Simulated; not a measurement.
GdCl3: what a change of scf.occupations, scf.max_iter does

All numbers are calculated (PBE, collinear spin, no spin-orbit coupling; PAW set soft_2, 420 eV, k-mesh 6×6×6), not measured. These are the settings of the reference run.

Cell:

```xyz
8
Lattice="7.5740 0.0000 0.0000 -3.7870 6.5593 0.0000 0.0000 0.0000 4.0591" Properties=species:S:1:pos:R:3 pbc="T T T"
Gd    0.0000    4.3729    1.0148
Gd    3.7870    2.1864    3.0443
Cl    1.8465    1.9872    1.0148
Cl    4.9298    0.6055    1.0148
Cl    4.5847    3.9666    1.0148
Cl    1.9405    4.5721    3.0443
Cl   -1.1428    5.9537    3.0443
Cl   -0.7977    2.5927    3.0443
```

The reference run of this cell is solved again as a single point with these keys changed:

| key | reference run | changed run |
| --- | --- | --- |
| scf.occupations | {method: gaussian, width: 0.02} | {method: fermi_dirac, width: 2.0} |
| scf.max_iter | not typed | 60 |

Q: Does this change matter?

A: 

| quantity | reference run | changed run |
| --- | --- | --- |
| energy, changed less reference (meV an atom) | 0 | 479.4 |
| pressure (GPa) | 0.0 | 11.6 |
| largest force (eV/Å) | 0.00 | 0.87 |
| gap on the mesh (eV) | 2.03 | 0.00 |
| moment of the cell (μB) | 14.00 | 0.00 |

The energy moves by 479 meV an atom (3.83 eV for the cell). It took 37 iterations. The change was made on purpose as a fault (a smearing of electronvolts); the changed values aren't properties of GdCl3.

Caveats: the reference run: Gd without a U keeps its half-filled shell, but its 4f levels lie too near the Fermi level; the reference run: open f or d shells may hold a state above the lowest; a single point, atoms not relaxed again; semilocal functionals make gaps too small and can close them.

Of two timed runs behind this (inputs of 8 atoms), the shorter took 32 s of wall time and the longer 47 s, on 8 threads of Arm Neoverse V2. For example: PBE cell relaxation, 47 s. Launch command: `dft run input.yaml --threads 8 --pin off --max-ram 14336MiB --backend cpu --events-out ev --progress --plain --runs-dir out`. The hosts were shared, so the times are rough. The program was a development build.
